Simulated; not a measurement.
# Polymorphs of RuBr4

All numbers below come from DFT PBE, scalar-relativistic, plane waves, PAW. Settings: cutoff 420 eV, Γ-centred meshes spaced at most about 0.3 Å⁻¹, and about 0.25 Å⁻¹ or finer for metals (2π included), Gaussian smearing. Spin is collinear in cells that carry moments; the others ran without spin or lost their moments.

The zero of energy is the elements' standard structures at the same level; no fitted shifts are applied. The references include crystalline Br.

All energies are static (0 K, no zero-point motion). The comparison covers the computed candidates alone. No dispersion correction is applied, so the spacing and binding between layers, chains or molecules are poorly described (Cmmm at 34.2 Å³/atom, Cmmm at 29.6 Å³/atom, I-43m), and this can change margins and order among such cells. Kohn–Sham gaps at this level usually fall short of measured ones. The reference form of Br is held partly by dispersion forces, which this level lacks. The magnetic state reached may not be the lowest.

Invented guesses were relaxed alike, and ends that match in structure, energy and magnetic state were merged. ΔE counts from the first row. Coordination counts Br atoms around Ru (those within 1.25 times the shortest such distance or 1.15 times the sum of covalent radii; a plus sign parts nearer from farther groups; the shortest distance is added where it is long for a bond). The ends were matched against large subsets of the Crystallography Open Database and the Materials Project, so a missing match doesn't prove that a structure is unreported.

```csv
#,reached from,type and space group,atoms,Å³/atom,coordination,ΔE (meV/atom),gap on mesh (eV),moments,in databases
1,OsCl4 type (Cmmm),Cmmm (No. 65),10,34.2,Ru 6,0,0.42,"opposed, 1.1 μB",no match
2,OsCl4 type (Cmmm),Cmmm (No. 65),5,29.6,Ru 6,49,0.00,none,no match
3,SiF4 type (I-43m),I-43m (No. 217),5,52.7,Ru 4,161,0.72,none,no match
4,random cell,Pm-3m (No. 221),5,34.0,Ru 12+8 from 3.9 Å,1385,0.00,"parallel, 3.0 μB, with smaller opposite ones on Br",no match
```

The lowest: Space group Cmmm (No. 65), orthorhombic, a = 8.852 Å, b = 10.269 Å, c = 3.758 Å. Ru has 6 Br at 2.42–2.54 Å; around Br on a site of symmetry m2m lie 2 Ru at 2.54 Å; Br on a site of symmetry 2mm has 1 Ru at 2.42 Å. The opposed moments need a cell of 10 atoms. Its energy over the elements is −0.249 eV/atom. Whether it is stable depends on the other phases of the system, which aren't compared here. An observed structure of this formula, if there is one, may be missing.

```
Ru Br
1.0
     4.42594   -5.13468    0.00000
     4.42594    5.13468    0.00000
     0.00000    0.00000    7.51637
Ru Br
2 8
Direct
  0.00000 0.00000 0.00000
  0.00000 0.00000 0.50000
  0.16666 0.83334 0.25000
  0.83334 0.16666 0.25000
  0.16666 0.83334 0.75000
  0.83334 0.16666 0.75000
  0.27307 0.27307 0.00000
  0.72693 0.72693 0.00000
  0.27307 0.27307 0.50000
  0.72693 0.72693 0.50000
```

The second: Space group Cmmm (No. 65), orthorhombic, a = 8.641 Å, b = 9.274 Å, c = 3.692 Å. Around Ru lie 6 Br at 2.43–2.52 Å; Br on a site of symmetry 2mm has 1 Ru at 2.43 Å; Br on a site of symmetry m2m is surrounded by 2 Ru at 2.52 Å. Counting Br atoms around Ru, the first and the second both have Ru 6. The first is the arrangement of the second with opposed moments near 1.1 μB. Cells relaxed within their symmetry can be saddle points. Some candidate types were left out of the draw beforehand, so a known form may be missing.
